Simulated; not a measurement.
# Charge transition levels of Si started on a N site in zincblende GaN

Supercell of 64 atoms (a = 8.996 Å, b = 8.996 Å, c = 8.996 Å, α = 90.00°, β = 90.00°, γ = 90.00°), the single k point (¼, ¼, ¼) without its symmetry partners, the program with PAW and plane waves, without spin–orbit coupling. Each charge state was relaxed with PBEsol; other functionals are single points on PBEsol atoms; where several starts ran, each row takes the lowest. The valence top and gap of the host come from its small cell on a dense mesh, with the band extrema sought between the mesh points, lined up by the mean potential. Energies hold the monopole and alignment terms (assumed dielectric constant 9.7) and put the Fermi level at the host's valence top.

PBEsol (host gap 1.70 eV):

| charge | energy less that of q = +1 (eV) | moment (μB) | nearest atoms to the placed atom or the middle of the vacant sites (Å) |
| --- | --- | --- | --- |
| +1 | 0.000 | 2.0 | Ga 2.21, Ga 2.28, Ga 2.29, Ga 2.29 |
| 0 | 0.862 | 1.0 | Ga 2.20, Ga 2.21, Ga 2.22, Ga 2.27 |
| −1 | 2.275 | 0 (no spin) | Ga 2.18, Ga 2.18, Ga 2.18, Ga 2.19 |

Task: Where do the PBEsol transition levels lie? A level (q/q′) is [E(q′) − E(q)]/(q − q′).

Result: Among the charges computed, from the valence top: (+1/0) at 0.86 eV; (0/−1) at 1.41 eV.

HSE06 (host gap 3.00 eV):

```tsv
charge	energy less that of q = +1 (eV)	moment (μB)	nearest atoms to the placed atom or the middle of the vacant sites (Å)
+1	0.000	2.0	Ga 2.21, Ga 2.28, Ga 2.29, Ga 2.29
0	1.438	1.0	Ga 2.20, Ga 2.21, Ga 2.22, Ga 2.27
−1	3.461	0 (no spin)	Ga 2.18, Ga 2.18, Ga 2.18, Ga 2.19
```

Task: Where do the HSE06 transition levels lie? A level (q/q′) is [E(q′) − E(q)]/(q − q′).

Result: Among the charges computed, from the valence top: (+1/0) at 1.44 eV; (0/−1) at 2.02 eV.

Task: By HSE06 the formation energies against the elements at the valence top are 4.68 eV (q = +1), 6.12 eV (q = 0), 8.15 eV (q = −1). Which of these states is stable with the Fermi level 1.50 eV above the valence top?

Result: E(q) + q·E_F gives 6.18 eV (q = +1), 6.12 eV (q = 0), 6.65 eV (q = −1), so q = 0.

A level within a few tenths of an eV of an edge may be shallow, or near the edge only because that functional's gap is too small. A cell of this size at one k point can't place a shallow carrier.

Silicon on the nitrogen site is a deep, amphoteric centre among the charges computed. It is one electron short of nitrogen, and its 3p orbitals lie well above N 2p, so the Ga–Si bonding states are probably lifted out of the valence band into the gap. The neutral centre can then take up either an electron or a hole. With HSE06 the (0/−1) level at 2.02 eV is far too deep for useful hole doping. The centre would instead trap electrons in n-type material and holes in p-type material.

The moments of the positive and neutral states fit two and one unpaired holes in a p-like shell, which the last electron fills. The spread of the listed Ga distances narrows with each added electron, which suggests a weakening Jahn–Teller distortion. Both levels lie higher above the valence top in HSE06, probably in large part because that edge itself moves down, while their separation hardly changes. The familiar shallow donor is silicon on gallium, and without that site these results can't establish which one silicon prefers.

Wall time of the runs, where recorded: PBEsol relaxation (3 runs, 64 atoms), 3.5 to 9.7 s each on one NVIDIA GB200 or GB300 GPU, with 8 threads; PBEsol single point (5 runs, 2 to 64 atoms), 0.5 to 21 s each on 2 to 8 threads, plus one NVIDIA GB300 GPU for one of the runs; HSE06 single point (8 runs, 2 to 64 atoms), 14 s to 5.9 min each on 2 to 8 threads, plus one NVIDIA GB200 or GB300 GPU for 3 of the runs. They ran on 2 to 8 threads of Arm Neoverse V2 (where recorded), plus one NVIDIA GB200 or GB300 GPU for 7 of the runs. This isn't a like-for-like benchmark. Some machines were shared with other jobs. The program was a development build.
